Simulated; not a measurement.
The elements of this relaxed trial crystal are hidden behind letters.

```
lattice vectors (Å)
   2.6221    0.0000    0.0000
  -1.3110    2.2708    0.0000
   0.0000    0.0000   29.1658
fractional positions
X 0.6667 0.3333 0.1119
X 0.0000 0.0000 0.1827
X 0.3333 0.6667 0.2533
X 0.6667 0.3333 0.3237
X 0.0000 0.0000 0.3942
X 0.3333 0.6667 0.4648
X 0.6667 0.3333 0.5352
X 0.3333 0.6667 0.6763
X 0.0000 0.0000 0.6058
X 0.3333 0.6667 0.8881
X 0.0000 0.0000 0.8173
X 0.6667 0.3333 0.7467
Z 0.3333 0.6667 0.0361
Z 0.6667 0.3333 0.9639
```

All numbers below come from DFT PBE, scalar-relativistic, plane waves, PAW. Cutoff 420 eV, Γ-centred 12×12×1 mesh (14-atom cell), Gaussian smearing of 0.10 eV, no spin polarisation.

```
Space group                                 : P-3m1 (No. 164)
Conventional cell                           : a = 2.622 Å, c = 29.166 Å
Volume per atom                             : 12.40 Å³
Density                                     : 9.22 g/cm³
Energy over the elements                    : +0.05 eV/atom
Gap on the 12×12×1 mesh of the 14-atom cell : 0 eV (a metal)
```

Energies are uncorrected and count from the elements' standard states at the same level.

Q: X is a d-block element of period 4 and Z is a d-block element of period 5. Which elements are they?

A: X = Cu, Z = Ru, so the formula is Cu6Ru. Density times volume gives a mean mass of 9.22 × 12.40/1.6605 = 68.9 u per atom, and this set has 68.9 u. Around Cu on its first site lie 9 Cu at 2.56–2.62 Å and 3 Ru at 2.68 Å; around Cu on its second site lie 12 Cu at 2.56–2.62 Å; Ru is surrounded by 9 Ru at 2.59–2.62 Å and 3 Cu at 2.68 Å; 4 more sites not described. Other sets within the hints have nearly the same mass, so mass alone doesn't settle it; this one was computed.

A later test with randomly moved atoms came back to the same energy, though modes that don't fit the test's cell weren't probed.

Wall-clock times with 14 atoms in the input, where recorded: PBE single point, 29 s; PBE cell relaxation (3 runs), 38 s to 1.7 min each. They ran on one thread of Intel Xeon 6975P-C (Granite Rapids). Launch command: `dft run input.yaml --threads 1 --pin off --max-ram 2560MiB --backend cpu --events-out ev --progress --plain --runs-dir out`. Each time covers all that its run computed. The hosts were shared with other jobs. The program was a development build.
